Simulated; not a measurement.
## Charge transition levels of F started on a N site in zincblende AlN

Supercell of 64 atoms (a = 8.755 Å, b = 8.755 Å, c = 8.755 Å, α = 90.00°, β = 90.00°, γ = 90.00°), the single k point (¼, ¼, ¼) without its symmetry partners, the program with PAW and plane waves, without spin–orbit coupling. Each charge state was relaxed with PBEsol; other functionals are single points on PBEsol atoms; where several starts ran, each row takes the lowest. The valence top and gap of the host come from its small cell on a dense mesh, with the band extrema sought between the mesh points, lined up by the mean potential. Energies hold the monopole and alignment terms (assumed dielectric constant 8.5) and put the Fermi level at the host's valence top.

PBEsol (host gap 3.19 eV):

| charge | energy less that of q = +2 (eV) | moment (μB) | nearest atoms to the placed atom or the middle of the vacant sites (Å) |
| --- | --- | --- | --- |
| +2 | 0.000 | 0 (no spin) | Al 2.13, Al 2.13, Al 2.13, Al 2.13 |
| +1* | 2.854 | 1.0 | Al 2.09, Al 2.11, Al 2.14, Al 2.17 |
| 0 | 5.650 | 0 (no spin) | Al 1.77, Al 1.77, N 2.59, N 2.59 |
| −1* | 9.728 | 1.0 | Al 1.79, Al 1.79, N 2.59, N 2.59 |

(1) Where do the PBEsol transition levels lie? A level (q/q′) is [E(q′) − E(q)]/(q − q′).

HSE06 (host gap 4.55 eV):

```tsv
charge	energy less that of q = +2 (eV)	moment (μB)	nearest atoms to the placed atom or the middle of the vacant sites (Å)
+2	0.000	0 (no spin)	Al 2.13, Al 2.13, Al 2.13, Al 2.13
0	7.507	0 (no spin)	Al 1.77, Al 1.77, N 2.59, N 2.59
```

(2) Where do the HSE06 transition levels lie? A level (q/q′) is [E(q′) − E(q)]/(q − q′).

* the charge sits partly or wholly in a band of the host, so this cell can't place a level with this state, and a match or miss with it says little.

A level within a few tenths of an eV of an edge may be shallow, or near the edge only because that functional's gap is too small. A cell of this size at one k point can't place a shallow carrier.

Semilocal functionals tend to spread a hole or an electron that a hybrid traps, and a hybrid on PBEsol atoms lacks the distortion that traps it.

Each state relaxed from few starts and may have missed a lower structure; the structure can change with the charge, also beyond the atoms listed.

By PBEsol the host's top filled band at this k point lies 0.08 eV below the valence top and its lowest empty band 0.85 eV above the conduction edge. A charge in those bands shifts the levels by as much, and the point-charge term doesn't apply to it.

A level outside the gap means that one of its two charge states isn't stable for a Fermi level in the gap, in this cell.

## Answers

(1) Among the charges computed, from the valence top: (+2/0) at 2.83 eV; (0/−1) at 4.08 eV (with a starred state), above the gap.

(2) Among the charges computed, from the valence top: (+2/0) at 3.75 eV, across charges that are missing here (it is a level only if those are never the lowest).

Of the +2 and neutral states, F on the N site favours +2 over most of the gap, with (+2/0) high in the gap in both functionals, at 2.83 eV in PBEsol and 3.75 eV in HSE06. This fits a double donor: fluorine brings two more valence electrons than nitrogen, and giving both up leaves a fluoride-like ion on the anion site.

The geometry suggests why the neutral state is not simply this ion plus two band electrons. In +2, the four Al neighbours at 2.13 Å are too far for normal Al–F bonds, as expected for a small monovalent anion in a site made for nitride. In the neutral state F has two short Al contacts at 1.77 Å, and the other Al atoms are no longer among its nearest neighbours. The two electrons then probably occupy Al-derived dangling orbitals on the side F has left, a DX-like relaxation that lowers the level into the gap. The higher HSE06 level may largely reflect a lowered valence top. Whether F prefers this site to an interstitial one remains open.

Wall time of the runs, where recorded: PBEsol single point (5 runs), 0.7 to 13 s each on 7 to 8 threads, plus one NVIDIA GB300 GPU for 2 of the runs; PBEsol relaxation (4 runs, 64 atoms), 18 to 89 s each on 7 threads; HSE06 single point (7 runs), 4.6 s to 1.8 min each on 7 to 8 threads, plus one NVIDIA GB300 GPU for 2 of the runs. They ran on 7 to 8 threads of Arm Neoverse V2 (where recorded), plus one NVIDIA GB300 GPU for 4 of the runs. This isn't a like-for-like benchmark. Some machines were shared with other jobs. The program was a development build.
